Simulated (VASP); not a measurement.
# RbH in VASP 6.6.1, single-point calculation

INCAR

```
EDIFF = 1E-7
LREAL = .FALSE.
LASPH = .TRUE.
GGA = PE
MAXMIX = 10
ENCUT = 520
ISMEAR = -1
ISPIN = 2
PREC = Accurate
NELM = 120
IBRION = -1
LCHARG = .FALSE.
ISIF = 2
MAGMOM = 3 -3
SIGMA = 0.02
LWAVE = .FALSE.
NBANDS = 12
NSW = 0
```

KPOINTS

```
KPOINTS created by Atomic Simulation Environment
0
Gamma
8 8 8
0 0 0
```

POSCAR

```
Rb H
 1.0000000000000000
     0.0000000000000000    2.9871106637999998    2.9871106637999998
     2.9871106637999998    0.0000000000000000    2.9871106637999998
     2.9871106637999998    2.9871106637999998    0.0000000000000000
 Rb  H
   1   1
Cartesian
  0.0000000000000000  0.0000000000000000  0.0000000000000000
  2.9871106637999998  2.9871106637999998  2.9871106637999998
```

The recommended PBE PAW datasets give the neutral cell 10 valence electrons.

Command

```
mpirun -np 1 vasp_std
```

OSZICAR

```
N       E                     dE             d eps       ncg     rms          rms(c)
DAV:   1     0.560736954904E+02    0.56074E+02   -0.45115E+03  1392   0.714E+02
DAV:   2     0.202441337903E+02   -0.35830E+02   -0.34698E+02  1696   0.131E+02
DAV:   3     0.181374685665E+02   -0.21067E+01   -0.20854E+01  2136   0.265E+01
DAV:   4     0.180621362920E+02   -0.75332E-01   -0.74858E-01  1772   0.405E+00
DAV:   5     0.180604308483E+02   -0.17054E-02   -0.17054E-02  2052   0.511E-01    0.135E+01
DAV:   6    -0.270592812985E+01   -0.20766E+02   -0.13060E+01  1792   0.681E+00    0.529E+00
DAV:   7    -0.480348663132E+01   -0.20976E+01   -0.36684E+00  1656   0.742E+00    0.309E+00
DAV:   8    -0.456128477003E+01    0.24220E+00   -0.77316E-01  1636   0.372E+00    0.232E+00
DAV:   9    -0.462405974548E+01   -0.62775E-01   -0.20363E-01  1540   0.262E+00    0.989E-01
DAV:  10    -0.462945987665E+01   -0.54001E-02   -0.98380E-03  1660   0.607E-01    0.507E-01
DAV:  11    -0.463520769232E+01   -0.57478E-02   -0.60689E-03  1500   0.469E-01    0.128E-01
DAV:  12    -0.463612084872E+01   -0.91316E-03   -0.90428E-04  1660   0.192E-01    0.471E-02
DAV:  13    -0.463624903344E+01   -0.12818E-03   -0.88273E-05  1644   0.666E-02    0.278E-02
DAV:  14    -0.463637830252E+01   -0.12927E-03   -0.25138E-04  1552   0.830E-02    0.148E-02
DAV:  15    -0.463638277497E+01   -0.44725E-05   -0.11134E-05  1740   0.274E-02    0.714E-03
DAV:  16    -0.463638460579E+01   -0.18308E-05   -0.30624E-06  1568   0.118E-02    0.319E-03
DAV:  17    -0.463638529204E+01   -0.68625E-06   -0.13788E-06  1556   0.772E-03    0.125E-03
DAV:  18    -0.463638522141E+01    0.70634E-07   -0.38122E-08  1764   0.169E-03
   1 F= -.46363852E+01 E0= -.46363852E+01  d E =-.290511E-10  mag=    -0.0000
```

It converged. Results: pressure 0.5 GPa; magnetic moment of the cell 0.00 μB.

On sound settings PBE gives a gap of 2.90 eV on its mesh and a pressure of 0.5 GPa for the intended cell.

The run took about 41 s on one core of a shared host (Intel Xeon Platinum 8488C) and held 0.21 GiB at most.
